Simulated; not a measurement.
Theory: DFT PBE, scalar-relativistic, plane waves, PAW. All cells share a 420 eV cutoff and Γ-centred k meshes spaced at most about 0.3 Å⁻¹ (about 0.25 or finer for metals, 2π included). Spin is collinear in cells that carry moments; the others ran without spin or lost their moments.

Each guess is relaxed in cell and atoms at zero pressure, on a coarse mesh first where it starts far from rest and then on a converged one. The steps can't lower the symmetry of the start, but it can rise. Energies are static (0 K, no zero-point motion).

Two unrelaxed guesses for ScGa3Te:

A.

```yaml
crystal:
  lattice:
    - [4.72106, 0.00000, 0.00000]
    - [0.00000, 4.72106, 0.00000]
    - [0.00000, 0.00000, 4.72106]
  atoms:
    - { symbol: Sc, position: [0.50000, 0.50000, 0.50000] }
    - { symbol: Ga, position: [0.00000, 0.50000, 0.50000] }
    - { symbol: Ga, position: [0.50000, 0.00000, 0.50000] }
    - { symbol: Ga, position: [0.50000, 0.50000, 0.00000] }
    - { symbol: Te, position: [0.00000, 0.00000, 0.00000] }
```

B.

```yaml
crystal:
  lattice:
    - [4.84955, 0.00000, 0.00000]
    - [0.00000, 4.84955, 0.00000]
    - [0.00000, 0.00000, 4.84955]
  atoms:
    - { symbol: Sc, position: [0.00000, 0.00000, 0.00000] }
    - { symbol: Ga, position: [0.50000, 0.50000, 0.00000] }
    - { symbol: Ga, position: [0.50000, 0.00000, 0.50000] }
    - { symbol: Ga, position: [0.00000, 0.50000, 0.50000] }
    - { symbol: Te, position: [0.50000, 0.50000, 0.50000] }
```

Question: Which guess leads to the lower structure, and by how much?

Answer: A ends lower, by 247 meV/atom. A: Pm-3m at 21.0 Å³/atom → Pm-3m (antiperovskite type) at 30.5 Å³/atom; B: Pm-3m at 22.8 Å³/atom → Pm-3m (antiperovskite type) at 30.6 Å³/atom. Counting Ga or Sc atoms around Te (for each partner element, those within 1.25 times its shortest distance or 1.15 times the sum of covalent radii, where it is the nearest in units of that sum or under 1.3; the shortest distance is added where it is long for a bond), the end of A has Te 12 from 3.8 Å and the end of B has Te 6. End of A. Conventional cell: a = 5.341 Å. Sc is surrounded by 6 Ga at 2.67 Å; Ga has 2 Sc at 2.67 Å, 4 Te at 3.78 Å and 8 Ga at 3.78 Å; Te is surrounded by 12 Ga at 3.78 Å (long contacts). End of B. Conventional cell: a = 5.349 Å. Around Sc lie 12 Ga at 3.78 Å; Ga has 2 Te at 2.67 Å, 4 Sc at 3.78 Å and 8 Ga at 3.78 Å; Te has 6 Ga at 2.67 Å.

Ends held by symmetry can be saddle points. Neither end is the lowest form computed: that has space group P6/mmm (No. 191) and lies 0.60 eV/atom below the better end. Even the lowest of the cells shown lies +0.45 eV/atom against the elements. Spin–orbit coupling, which can matter for Te, is left out. The magnetic state reached may not be the lowest. Some candidate types were left out of the draw beforehand, so a known form may be missing.
